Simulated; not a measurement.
System: CrTe2, 3 atoms in the cell.

Method: PBE with spin–orbit coupling, all-electron LAPW, point nucleus in a development build.

k-mesh 6×6×4 Γ-centred; Fermi–Dirac smearing of 0.1 eV; starting moments Cr1 3 μB along [0, 0, 1].

```yaml
crystal:
  lattice:
    - [3.79000, 0.00000, 0.00000]
    - [-1.89500, 3.28224, 0.00000]
    - [0.00000, 0.00000, 6.10000]
  atoms:
    - { symbol: Cr, position: [0.00000, 0.00000, 0.00000] }
    - { symbol: Te, position: [0.33333, 0.66667, 0.25000] }
    - { symbol: Te, position: [0.66667, 0.33333, 0.75000] }
```
Lattice in Å, positions in fractions of it.

Q: What pressure does the calculation give?

A: The pressure is 2.68 GPa, so at these settings the cell is compressed and would expand.

Q: Which atom feels the largest force? Give all forces.

A: Te2 and Te3, 0.276 eV/Å each.

```csv
atom,Fx (eV/Å),Fy (eV/Å),Fz (eV/Å)
Cr1,0.000,0.000,0.000
Te2,0.000,0.000,0.276
Te3,0.000,0.000,-0.276
```

The k-mesh is modest, so these values aren't fully converged in k. One magnetic order was tried; another may lie lower.
